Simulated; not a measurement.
Input

```yaml
crystal:
  lattice:
    - [-3.645302533, 3.6472555468, 1.9657151236]
    - [3.6472555468, -3.645302533, 1.9657151236]
    - [3.6487646711, 3.6487646711, -1.9621381753]
  atoms:
    - { symbol: Sr, position: [0.0001063795, 0.9998936205, 1.0] }
    - { symbol: Sr, position: [0.7498936205, 0.2501063795, 0.5] }
hamiltonian:
  xc: pbesol
  pseudopotentials:
    kind: paw
    paw:
      Sr: "pseudopotentials/Sr.paw"
basis:
  ecutwfc: 420
  fft_grid_basis: typed
kpoints:
  mp_grid: { grid: [15, 15, 10], shift: [0, 0, 0] }
magnetization:
  spin_polarized: false
scf:
  occupations: { method: fermi_dirac, width: 0.1 }
```

and its output:

```
Warning: the record states the generating functional pbe (its physics header spells it `PBE`), which answers neither for hamiltonian.xc's functional nor for the pbesol family's — results may be inconsistent (PPs are generated against a specific XC)
Engine: dft, aarch64-unknown-linux-gnu
Pseudopotentials: kind: paw
Pseudopotential: Sr, paw, valence charge 10, recommended cutoff 420 eV (normal) 
Functional definition: PBEsol
  exchange = pbesol_x
  correlation = pbesol_c
Crystal: 2 atoms, lattice volume = 104.639 Å³
Basis set: ecut = 420 eV, 2063 PW (Γ)
Bands: 14, of which v1, the nominal top of the filled ones, is band 10 counted from 1 (9 counted from 0)
Symmetry: 4 space group operations
Space group: C2/c (ITA 15), of the structure as read, at distance tolerance 4.7e-5 Å
k-points: 608 of 2250
Non-local potential: Sr, projectors of the file, l = 0: 3, l = 1: 2, l = 2: 2
PAW form: soft (Blöchl's): semilocal exchange-correlation on the pseudo side does not see the compensation charge
PAW frozen core: Sr, regenerated for the run's functional, and the local potential with it (the file was generated under x = pbe(κ = 0.804, μ = 0.2195149727645171), c = pbe(β = 0.06672455060314922))
PAW one-centre angular grid: Sr, 110 points (default); XC on 64 Gauss nodes
Initial density: superposition of atomic densities (neutral atoms: chi_scale 0, normalization atom), corrected by the library's trained network
Initial wavefunctions: pseudopotential atomic-orbital guess
Functional: x = pbesol(κ = 0.804, μ = 0.12345679012345678), c = pbesol(β = 0.046)
SCF iter   1: F=—  HF=-6983.962600 eV  |F-HF|=—  |Δ(HF+E_count)|=         —  Δρ=1.58e-3  dr2=4.00e-3  ethr=1.77e-3  ⟨swp⟩=8.3  Hψ=62592  notcnv=0
SCF iter   2: F=—  HF=-6983.963132 eV  |F-HF|=—  |Δ(HF+E_count)|=   5.32e-4  Δρ=8.83e-4  dr2=1.78e-3  ethr=2.00e-5  ⟨swp⟩=2.3  Hψ=18072  notcnv=0
SCF iter   3: F=—  HF=-6983.962893 eV  |F-HF|=—  |Δ(HF+E_count)|=   2.39e-4  Δρ=2.24e-4  dr2=6.98e-5  ethr=8.90e-6  ⟨swp⟩=1.6  Hψ=9127  notcnv=0
SCF iter   4: F=—  HF=-6983.962885 eV  |F-HF|=—  |Δ(HF+E_count)|=   7.90e-6  Δρ=8.48e-5  dr2=5.45e-6  ethr=3.49e-7  ⟨swp⟩=2.5  Hψ=14142  notcnv=0
SCF iter   5: F=—  HF=-6983.962885 eV  |F-HF|=—  |Δ(HF+E_count)|=   7.76e-8  Δρ=1.57e-5  dr2=2.28e-7  ethr=2.73e-8  ⟨swp⟩=2.4  Hψ=15288  notcnv=0
SCF iter   6: F=-6983.962885 eV  HF=-6983.962885 eV  |F-HF|=6.88e-9  |Δ(HF+E_count)|=   1.33e-8  Δρ=4.38e-6  dr2=3.81e-8  ethr=5.00e-10  ⟨swp⟩=2.3  Hψ=17291  notcnv=0
SCF 1 converged in 6 iterations: F = -6983.962885 eV  dr2 = 3.81e-8
SCF converged after 6 iterations
Free energy (F): -6983.962885 eV
Harris-Foulkes:  -6983.962885 eV  (|F-HF|=6.88e-9)
Internal energy: -6983.860158 eV  (E = F + TS)
E sigma→0 (E₀):  -6983.911521 eV
Entropy (-TS):   -0.102727 eV (-51.364 meV/atom)
Fermi energy:    5.188123 eV
--- Per-component energies (eV) ---
  E_band       = -267.998341
  E_kinetic    = 484.092095
  E_local      = -1535.929402  (includes V_loc(G=0)·N_el)
  E_nonlocal   = 408.183594
  E_hartree    = 388.333519
  E_xc         = -339.290174
  E_vxc        = -317.682559  (∫ρ·V_xc dr)
  E_paw        = -5289.104883  (= ΣΔE_a)
  E_vpaw       = -83.333062  (= ΣTr[D̂ρ^β])
  E_aug_tail   = -0.000003  (compensation charges beyond the density's cutoff)
  E_ewald      = -1100.413598
  E_core_change = 0.268695  (= ΣΔE_core)
  E_smearing   = -0.102727  (= −TS)
  E_closure    = -0.000000  (closes the sum)
  Σ components = -6983.962885   (vs F -6983.962885, Δ=0.00e0)
```

Time and hardware: the run behind this (2 atoms in its input) needed 16 s (wall time) on 2 threads of Arm Neoverse V2. The host was shared, so the time is rough. The program was a development build.
